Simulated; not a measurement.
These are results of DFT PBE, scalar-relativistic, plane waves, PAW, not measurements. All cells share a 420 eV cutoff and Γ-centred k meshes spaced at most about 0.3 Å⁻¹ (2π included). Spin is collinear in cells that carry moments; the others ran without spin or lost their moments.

All energies are static (0 K, no zero-point motion).

**Question.** Which of these relaxed structures of ScF6 is the lowest in energy?
1.
(parallel moments up to 0.5 μB)
```cif
data_structure
_symmetry_space_group_name_H-M 'P-1'
_symmetry_Int_Tables_number 2
_cell_length_a 3.2283
_cell_length_b 4.8003
_cell_length_c 8.2238
_cell_angle_alpha 95.556
_cell_angle_beta 93.840
_cell_angle_gamma 90.181
_cell_volume 126.56
loop_
_atom_site_label
_atom_site_type_symbol
_atom_site_symmetry_multiplicity
_atom_site_Wyckoff_symbol
_atom_site_fract_x
_atom_site_fract_y
_atom_site_fract_z
_atom_site_occupancy
Sc1 Sc 1 f 0.50000 0.00000 0.50000 1
F1 F 2 i 0.00790 0.55737 0.92415 1
F2 F 2 i 0.02455 0.93816 0.64548 1
F3 F 2 i 0.52084 0.41224 0.60332 1
```

2.
(no moments)
```cif
data_structure
_symmetry_space_group_name_H-M 'P-31m'
_symmetry_Int_Tables_number 162
_cell_length_a 5.6979
_cell_length_b 5.6979
_cell_length_c 9.1056
_cell_angle_alpha 90.000
_cell_angle_beta 90.000
_cell_angle_gamma 120.000
_cell_volume 256.02
loop_
_atom_site_label
_atom_site_type_symbol
_atom_site_symmetry_multiplicity
_atom_site_Wyckoff_symbol
_atom_site_fract_x
_atom_site_fract_y
_atom_site_fract_z
_atom_site_occupancy
Sc1 Sc 2 c 0.66667 0.33333 0.00000 1
F1 F 6 k 0.45856 0.00000 0.42671 1
F2 F 6 k 0.60528 0.60528 0.11787 1
```

**Answer.** 2. The other, cell 1, lies 84 meV/atom higher. Forms: cell 2 P-31m; cell 1 P-1. Counting F atoms around Sc (those within 1.25 times the shortest such distance or 1.15 times the sum of covalent radii, 1.27 where that leaves under three): cell 2 has Sc 6; cell 1 has Sc 6. Cell 2 and cell 1 both hold F–F pairs. Both come from invented guesses. The lowest form computed isn't among them: it has space group P-1 (No. 2), 17.9 Å³/atom and lies 12 meV/atom below the best shown.

Weakly bound directions are ill-defined at this level, which has no dispersion term (P-31m, P-1), and this can change margins and order among such cells. Another magnetic order may lie lower. Cells relaxed within their symmetry can be saddle points. Some structure types and database cells were kept out of the candidates from the start, so a known form may be missing.
